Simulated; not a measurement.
The cell is an ordered 8-atom cell of Al₃InN₄ on the wurtzite lattice (Pm); cell and atoms were relaxed with r2SCAN. The symmetry is Pm (No. 6, monoclinic); a = 5.189 Å, b = 3.196 Å, c = 5.591 Å, β = 90.3° in the conventional setting, 11.59 Å³ an atom. Al is surrounded by 4 N at 1.91–1.95 Å; Al is surrounded by 4 N at 1.86–1.95 Å; Al is surrounded by 4 N at 1.84–1.93 Å; In is surrounded by 4 N at 2.08–2.16 Å; N is surrounded by 3 Al at 1.90–1.91 Å and 1 In at 2.12 Å; N is surrounded by 2 Al at 1.84–1.86 Å and 2 In at 2.08 Å; N is surrounded by 4 Al at 1.93–1.95 Å; N is surrounded by 3 Al at 1.93–1.94 Å and 1 In at 2.16 Å.

```
CELL_PARAMETERS angstrom
5.18922 0.00000 0.01378
0.00000 3.19624 0.00000
0.01460 0.00000 5.59112
ATOMIC_POSITIONS crystal
Al 0.00225 0.00000 0.67352
Al 0.99856 0.50000 0.15910
Al 0.50492 0.50000 0.83357
In 0.50090 0.00000 0.33674
N 0.63437 0.00000 0.69423
N 0.64167 0.50000 0.13576
N 0.13218 0.50000 0.83181
N 0.08516 0.00000 0.33526
```

The questions ask for values computed with a plane-wave code on this geometry. No magnetic order. The prototype was imposed, so other structures may be more stable.

Given (6×8×6 mesh): With PBE the gap is 2.15 eV and direct, at Γ.

(1) Estimate the gap with PBE+SOC on 6×8×6.

(2) How does the gap change from PBE to r2SCAN (6×8×6)?

(3) What are ε∞ and the Born charges with r2SCAN?

(4) What do these levels agree on?

Results:

(1) The PBE+SOC gap is direct at Γ: 2.15 eV. The gap differs by 0.00 eV from PBE's.

(2) r2SCAN gives a direct gap of 2.60 eV at Γ. The gap differs by +0.45 eV from PBE's.

(3) The electronic dielectric tensor ε∞ is 4.93, 4.71 and 4.82 along x, y and z. Born charges, averaged over directions: Al +2.57 to +2.63, In +2.72, N -2.71 to -2.59 e.

(4) For gaps to 0.1 eV, spin-orbit coupling (up to 0.01 eV here) can be left out. All these functionals give a gap of the same kind, direct.

Only the levels marked +SOC include spin-orbit coupling.

Set aside, since their points miss a band edge that the other levels read or their mesh is too coarse: HSE06, PBE0.

Cost: 6 timed runs behind this (inputs of 8 atoms) took 9.2 s to 1.8 min of wall time each (median 36 s), on 4 threads of Arm Neoverse V2. For example: PBE band structure, 9.2 s; r2SCAN single point, 17 s; r2SCAN relaxation, 36 s; PBE relaxation, 36 s. Launch command: `dft run input.yaml --threads 4 --pin off --max-ram 6451MiB --backend cpu --events-out ev --progress --plain --runs-dir out`. The times give a sense of scale, and aren't a controlled comparison. The hosts were shared, and the program was a development build.
